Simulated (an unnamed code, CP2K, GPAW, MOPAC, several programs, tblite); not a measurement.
GaSb (wurtzite) from semi-empirical methods to plane-wave DFT

GaSb built on the wurtzite prototype, relaxed with r2SCAN in the unnamed code, was computed with several methods. Space group P6_3mc (No. 186), hexagonal; a = 4.324 Å, c = 7.120 Å in the conventional setting, 28.82 Å³ an atom. Ga has 4 Sb at 2.65–2.66 Å; Sb has 4 Ga at 2.65–2.66 Å. No spin polarisation. The prototype was imposed, so other structures may be more stable.

Space group P6_3mc (No. 186). a = 4.324 Å, b = 4.324 Å, c = 7.120 Å, α = 90.00°, β = 90.00°, γ = 120.00°

| atom | site | symmetry | x | y | z |
| --- | --- | --- | --- | --- | --- |
| Ga | 2b | 3m. | 0.3333 | 0.6667 | 0.0005 |
| Sb | 2b | 3m. | 0.3333 | 0.6667 | 0.3745 |

Gaps and times are for a single point on this cell; volume and bulk modulus come from each method's own relaxation or energy curve at fixed shape, which is too stiff where a cell has free coordinates or axes. Times are rough, from shared hosts (Arm Neoverse N1), and each method has its own mesh and cell size. A double dagger marks a value from a curve with shape and coordinates held. PM6 (MOPAC) and PM7 (MOPAC): levels, charges or heat of formation failed a check of plausibility, so no values are given. PM6 (MOPAC), PM7 (MOPAC), GFN1-xTB (tblite), GFN2-xTB (tblite) treat a cluster of cells at its zone centre, which samples few k points: where these miss a band edge, the gap comes out too large for that reason alone. Gaps from k meshes are read at a limited set of points (mesh, symmetry points, PBE's band edges), so each method's own least gap may be somewhat smaller. xTB and the PM methods were fitted mostly to molecules, and can miss a solid's gap by electronvolts. Minimal bases can be far off for gaps. d marks a direct gap, i an indirect one (no mark: not told apart), a dash a value that wasn't computed or didn't pass its checks.

| method | kind | gap (eV) | own volume (Å³/atom) | bulk modulus (GPa) | atoms computed | processor time |
| --- | --- | --- | --- | --- | --- | --- |
| light PBE (260 eV and a coarse mesh) | light plane-wave | 0 | – | – | 4 | 6 s |
| GFN1-xTB (tblite) | tight binding | 0 | 29.93‡ | 56‡ | 72 | – |
| PBE/SZV (CP2K) | small basis | 0.32 d | 30.28‡ | 47‡ | 4 | – |
| PM6 (MOPAC) | semi-empirical | – | – | – | 72 | – |
| GFN2-xTB (tblite) | tight binding | 2.01 | – | – | 72 | – |
| PM7 (MOPAC) | semi-empirical | – | – | – | 72 | – |
| PBE/single zeta (GPAW) | small basis | 0 | – | – | 4 | – |
| PBE | semilocal | 0 | 30.03 | 44‡ | 4 | 43 s |
| PBE/DZVP (CP2K) | small basis | 0.02 d | 30.41‡ | 40‡ | 4 | – |
| r2SCAN | semilocal | 0.41 d | 28.82 | 53‡ | 4 | 96 s |

Against r2SCAN (0.41 eV) and with closed or daggered gaps left aside, the nearest gap at the points sampled is that of PBE/SZV (CP2K) (-0.09 eV) and the farthest that of GFN2-xTB (tblite) (+1.60 eV). r2SCAN is only a yardstick of convenience: semilocal gaps usually lie below measured ones, which GLLB-SC and hybrids aim to mend.

Volumes against r2SCAN's: PBE +4.2 %.

With PBE the bands overlap or touch, or nearly. Semilocal functionals can close a real gap, so this doesn't show a metal; small gaps of other methods may in turn close between the points read or with spin-orbit coupling, and the solid may be a semimetal.

Spin-orbit coupling is left out, which matters wherever the heavy atoms make up the band edges.
